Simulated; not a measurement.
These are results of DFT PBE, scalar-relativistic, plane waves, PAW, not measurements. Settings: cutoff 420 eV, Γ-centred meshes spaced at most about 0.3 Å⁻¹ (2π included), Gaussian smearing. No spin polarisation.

Each guess is relaxed in cell and atoms at zero pressure, on a coarse mesh first where it starts far from rest and then on a converged one. The steps can't lower the symmetry of the start, but it can rise. Energies are static (0 K, no zero-point motion).

Two unrelaxed guesses for MgSe:

A.

```
Mg Se
1.0
     8.14428    0.00000    0.00000
     0.00000    4.63724    0.00000
     0.00000    0.00000    4.39084
Mg Se
4 4
Direct
  0.75000 0.00000 0.35541
  0.00000 0.50000 0.00000
  0.25000 0.00000 0.64459
  0.50000 0.50000 0.00000
  0.75000 0.50000 0.64459
  0.00000 0.00000 0.00000
  0.25000 0.50000 0.35541
  0.50000 0.00000 0.00000
```

B.

```
Mg Se
1.0
     3.81099    0.00000    0.00000
     0.00000    4.13498    0.00000
     0.00000    0.00000    6.66685
Mg Se
2 2
Direct
  0.50000 0.50000 0.77909
  0.00000 0.00000 0.22091
  0.00000 0.50000 0.30798
  0.50000 0.00000 0.69202
```

Task: Which guess leads to the lower structure, and by how much?

Result: A ends lower, by 113 meV/atom. A: Pmma at 20.7 Å³/atom → Fm-3m (rock salt type) at 20.9 Å³/atom; B: Pmmn at 26.3 Å³/atom → Pmmn at 24.8 Å³/atom. Counting Se atoms around Mg (those within 1.25 times the shortest such distance or 1.15 times the sum of covalent radii), the end of A has Mg 6 and the end of B has Mg 4. End of A. Conventional cell: a = 5.509 Å. Mg is surrounded by 6 Se at 2.75 Å; Se is surrounded by 6 Mg at 2.75 Å. End of B. Conventional cell: a = 4.457 Å, b = 4.823 Å, c = 4.606 Å. Around Mg lie 4 Se at 2.63 Å; around Se lie 4 Mg at 2.63 Å.

Cells without such a test can be saddle points. Shaken at random and relaxed again, the end of A came back. Neither end is the lowest form computed: that has the wurtzite type, space group P6_3mc (No. 186), is reached from a Materials Project cell and lies 19 meV/atom below the better end. No dispersion correction is applied, so the spacing and binding between layers, chains or molecules are poorly described (Pmmn), and this can change margins and order among such cells. Some structure types and database cells were kept out of the candidates from the start, so a known form may be missing.
